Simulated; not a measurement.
# Density of states of PtS

```xyz
2
Lattice="0.0000 2.7074 2.7074 2.7074 0.0000 2.7074 2.7074 2.7074 0.0000" Properties=species:S:1:pos:R:3 pbc="T T T"
Pt    0.0000    0.0000    0.0000
S     1.3537    1.3537    1.3537
```

The structure comes from a relaxation in the same program, started in the zincblende type, and has space group F-43m. Whether it is a known phase or the ground state wasn't checked.

No spin–orbit coupling, which matters for the heavy atoms here.

Computed with an electronic-structure code, DFT, PBE, all-electron LAPW, scalar-relativistic.

Numerical set-up: a Γ-centred 12×12×12 k mesh, Fermi–Dirac smearing of 0.03 eV, basis error target 0.5 meV/atom, no spin polarisation.

States per eV and cell, averaged over 0.4 eV, from -5.8 to 3.6 eV, with energies (bin centres) from the Fermi level; empty bins are left out. The partial columns, the largest 4 alone, are projections on Löwdin-orthogonalised atomic shells (those that the program's projection atoms carry: the occupied ones and, for some elements, an empty d or f shell; other empty shells have no column), summed over atoms of an element. Weights on diffuse s and p shells depend on that basis and aren't pure angular character.

```json
{"E (eV)": "-5.7", "total": "3.55", "Pt 5d": "1.60", "S 3p": "1.85", "Pt 6s": "0.06", "S 3s": "0.00"}
{"E (eV)": "-5.3", "total": "2.17", "Pt 5d": "0.89", "S 3p": "1.24", "Pt 6s": "0.03", "S 3s": "0.00"}
{"E (eV)": "-4.9", "total": "0.05", "Pt 5d": "0.02", "S 3p": "0.03", "Pt 6s": "0.00", "S 3s": "0.00"}
{"E (eV)": "-3.7", "total": "0.89", "Pt 5d": "0.83", "S 3p": "0.02", "Pt 6s": "0.01", "S 3s": "0.00"}
{"E (eV)": "-3.3", "total": "4.68", "Pt 5d": "4.40", "S 3p": "0.13", "Pt 6s": "0.05", "S 3s": "0.02"}
{"E (eV)": "-2.9", "total": "4.37", "Pt 5d": "4.20", "S 3p": "0.09", "Pt 6s": "0.02", "S 3s": "0.01"}
{"E (eV)": "-2.5", "total": "1.67", "Pt 5d": "1.34", "S 3p": "0.15", "Pt 6s": "0.06", "S 3s": "0.05"}
{"E (eV)": "-2.1", "total": "1.40", "Pt 5d": "1.01", "S 3p": "0.22", "Pt 6s": "0.04", "S 3s": "0.05"}
{"E (eV)": "-1.7", "total": "0.89", "Pt 5d": "0.62", "S 3p": "0.16", "Pt 6s": "0.02", "S 3s": "0.05"}
{"E (eV)": "-1.3", "total": "1.57", "Pt 5d": "1.05", "S 3p": "0.36", "Pt 6s": "0.02", "S 3s": "0.08"}
{"E (eV)": "-0.9", "total": "1.41", "Pt 5d": "0.84", "S 3p": "0.42", "Pt 6s": "0.02", "S 3s": "0.06"}
{"E (eV)": "-0.5", "total": "1.65", "Pt 5d": "0.92", "S 3p": "0.59", "Pt 6s": "0.02", "S 3s": "0.05"}
{"E (eV)": "-0.1", "total": "1.96", "Pt 5d": "1.01", "S 3p": "0.79", "Pt 6s": "0.02", "S 3s": "0.05"}
{"E (eV)": "0.3", "total": "1.79", "Pt 5d": "0.86", "S 3p": "0.79", "Pt 6s": "0.03", "S 3s": "0.04"}
{"E (eV)": "0.7", "total": "1.20", "Pt 5d": "0.54", "S 3p": "0.52", "Pt 6s": "0.05", "S 3s": "0.04"}
{"E (eV)": "1.1", "total": "0.74", "Pt 5d": "0.32", "S 3p": "0.35", "Pt 6s": "0.03", "S 3s": "0.02"}
{"E (eV)": "1.5", "total": "0.49", "Pt 5d": "0.21", "S 3p": "0.25", "Pt 6s": "0.01", "S 3s": "0.01"}
{"E (eV)": "1.9", "total": "0.26", "Pt 5d": "0.11", "S 3p": "0.14", "Pt 6s": "0.01", "S 3s": "0.00"}
{"E (eV)": "2.3", "total": "0.13", "Pt 5d": "0.03", "S 3p": "0.06", "Pt 6s": "0.03", "S 3s": "0.01"}
{"E (eV)": "2.7", "total": "0.18", "Pt 5d": "0.01", "S 3p": "0.05", "Pt 6s": "0.08", "S 3s": "0.02"}
{"E (eV)": "3.1", "total": "0.34", "Pt 5d": "0.01", "S 3p": "0.07", "Pt 6s": "0.18", "S 3s": "0.04"}
{"E (eV)": "3.5", "total": "0.55", "Pt 5d": "0.01", "S 3p": "0.10", "Pt 6s": "0.29", "S 3s": "0.06"}
```

Cost: the run behind this (2 atoms in its input) took 35 s on one thread (processor not recorded). The program was a development build.
